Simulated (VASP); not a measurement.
Set up this calculation in VASP 6.6.1, as the native input.

```
Task                   : relaxation of cell and atoms
Functional             : PBE
Potentials or basis    : VASP PAW PBE potentials, release 64 (Zn, Sn_d, N)
Cutoff                 : 520 eV
k mesh                 : 5 × 5 × 3
Occupations            : gaussian, width 0.15 eV
Spin                   : no spin polarisation
Further INCAR settings : PREC = Normal; ALGO = Fast; EDIFF = 0.0001; IBRION = 2; EDIFFG = -0.08; NSW = 24; ISIF = 3
```

The structure of ZnSnN2 lies in POSCAR:

```
ZnSnN2
1.0
    2.9884458900      0.0000000000      0.0000000000
    0.0000000000      2.9884458900      0.0000000000
    0.0000000000      0.0000000000      5.8742978100
Zn Sn N
1 1 2
Direct
    0.0000000000      0.0000000000      0.0000000000
    0.0000000000      0.0000000000      0.5000000000
    0.5000000000      0.5000000000      0.2500676800
    0.5000000000      0.5000000000      0.7499323200
```

The cell was built by a generator and needn't be a form met in nature.

These files were run (other wordings do the same):

INCAR

```
ALGO = Fast
EDIFF = 1E-4
EDIFFG = -0.08
ENCUT = 520
GGA = PE
IBRION = 2
ISIF = 3
ISMEAR = 0
KPAR = 2
LASPH = T
LCHARG = F
LREAL = F
LWAVE = F
NELM = 60
NSW = 24
PREC = Normal
SIGMA = 0.15
```

KPOINTS

```
k-points
0
Gamma
  5 5 3
```

Potentials or basis: VASP PAW PBE potentials, release 64 (Zn, Sn_d, N).

Command:

```sh
$ cat potpaw_PBE.64/Zn/POTCAR potpaw_PBE.64/Sn_d/POTCAR potpaw_PBE.64/N/POTCAR > POTCAR
$ mpirun -np 2 vasp_std > vasp.out
```

It gave:

| Quantity | Value |
| --- | --- |
| Relaxed volume | 11.99 Å³/atom |
| Relaxed cell | a = 2.936 Å, b = 2.936 Å, c = 5.565 Å, α = 90.00°, β = 90.00°, γ = 90.00° |
| Space group after relaxing (to 0.05 Å) | P4/mmm (No. 123) |
| Energy gained by relaxing | 42.3 meV/atom |
| Ionic steps | 7 |
| Pressure after relaxing | 0.1 GPa |
| Largest force after relaxing | 0.077 eV/Å |
| Band gap on the k mesh | none (metal or under the smearing width) |

Caveat: the k mesh is coarse (spacing up to 0.42 Å⁻¹), so the values aren't converged; the relaxation stopped at a loose force limit of 0.08 eV/Å, so its end isn't a converged minimum.

It took 12 s on 2 MPI ranks on Intel(R) Xeon(R) 6975P-C (Granite Rapids), with other jobs on the host, peak memory 0.14 GiB a rank.
